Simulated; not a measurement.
**Energy ranking of Ge5Pt structures**

These are results of DFT PBE, scalar-relativistic, plane waves, PAW, not measurements. Settings: cutoff 420 eV, Γ-centred meshes spaced at most about 0.3 Å⁻¹, and about 0.25 Å⁻¹ or finer for metals (2π included), Gaussian smearing. No spin polarisation.

The zero of energy is the elements' standard structures at the same level; no fitted shifts are applied.

These are static total energies at zero pressure. The comparison covers the computed candidates alone. The k mesh leaves some 4 meV/atom of noise in the energy of each metallic cell. Spin–orbit coupling, which can matter for Pt, is left out.

Invented guesses were relaxed alike, and ends that match in structure were merged. ΔE counts from the first row. Coordination counts Ge atoms around Pt (those within 1.25 times the shortest such distance or 1.15 times the sum of covalent radii, 1.27 where that leaves under three; the shortest distance is added where it exceeds 1.18 times the sum of covalent radii). The ends were matched against large subsets of the Crystallography Open Database and the Materials Project, so a missing match doesn't prove that a structure is unreported.

| # | reached from | type and space group | atoms | Å³/atom | coordination | ΔE (meV/atom) | gap on mesh (eV) | in databases |
| --- | --- | --- | --- | --- | --- | --- | --- | --- |
| 1 | a cell proposed by chemical analogy | P-3m1 (No. 164) | 12 | 22.0 | Pt 7 | 0 | 0.00 | no match |
| 2 | a cell proposed by chemical analogy | P4/mmm (No. 123) | 6 | 20.3 | Pt 8 | 104 | 0.00 | no match |
| 3 | random cell | R-3m (No. 166) | 6 | 19.8 | Pt 8 | 107 | 0.00 | no match |
| 4 | MgHg5 type (P-6m2) | P-6m2 (No. 187) | 6 | 19.5 | Pt 6 | 262 | 0.00 | no match |
| 5 | random cell | P6/mmm (No. 191) | 6 | 18.5 | Pt 14 | 387 | 0.00 | no match |
| 6 | LuCu5 type (F-43m) | F-43m (No. 216) | 6 | 19.3 | Pt 16 from 3.2 Å | 595 | 0.00 | no match |
| 7 | random cell | P4/mmm (No. 123) | 6 | 22.6 | Pt 4 | 602 | 0.00 | no match |
| 8 | SmCu5 type (P6/mmm) | P6/mmm (No. 191) | 6 | 20.2 | Pt 6 | 604 | 0.00 | no match |

The lowest: Space group P-3m1 (No. 164), trigonal, a = 4.068 Å, c = 18.424 Å. Around Ge on its first site lie 4 Ge at 2.49–2.51 Å; Ge on its second site is surrounded by 4 Ge at 2.49–2.51 Å; Ge on its third site has 4 Ge at 2.49–2.51 Å; Ge on its fourth site has 1 Ge at 2.51 Å, 3 Pt at 2.60 Å and 3 Ge at 3.13 Å; Pt is surrounded by 7 Ge at 2.54–2.73 Å; 1 more site not described. Its energy over the elements is −0.12 eV/atom. Whether it is stable depends on the other phases of the system, which aren't compared here. An observed structure of this formula, if there is one, may be missing.

```cif
data_structure
_symmetry_space_group_name_H-M 'P-3m1'
_symmetry_Int_Tables_number 164
_cell_length_a 4.0680
_cell_length_b 4.0680
_cell_length_c 18.4239
_cell_angle_alpha 90.000
_cell_angle_beta 90.000
_cell_angle_gamma 120.000
_cell_volume 264.05
loop_
_atom_site_label
_atom_site_type_symbol
_atom_site_symmetry_multiplicity
_atom_site_Wyckoff_symbol
_atom_site_fract_x
_atom_site_fract_y
_atom_site_fract_z
_atom_site_occupancy
Ge1 Ge 2 d 0.66667 0.33333 0.97742 1
Ge2 Ge 2 d 0.66667 0.33333 0.84134 1
Ge3 Ge 2 c 0.00000 0.00000 0.20367 1
Ge4 Ge 2 c 0.00000 0.00000 0.33989 1
Ge5 Ge 2 d 0.66667 0.33333 0.54802 1
Pt1 Pt 2 d 0.66667 0.33333 0.39987 1
```

The second: Space group P4/mmm (No. 123), tetragonal, a = 4.425 Å, c = 6.232 Å. Ge on a site of symmetry 4/mmm has 8 Ge at 2.76 Å; Ge on a site of symmetry 2mm has 2 Pt at 2.65 Å, 3 Ge at 2.76–2.92 Å, 4 Ge at 3.13 Å and 1 Ge at 3.31 Å; around Pt lie 8 Ge at 2.65 Å. Counting Ge atoms around Pt, the first has Pt 7 and the second has Pt 8. The first holds Ge–Ge nets (shortest 2.49 Å); in the second the shortest Ge–Ge distance is 2.76 Å, near bonding range too. Cells relaxed within their symmetry can be saddle points. Some types were kept out of the candidates beforehand, so the set may lack a known form.
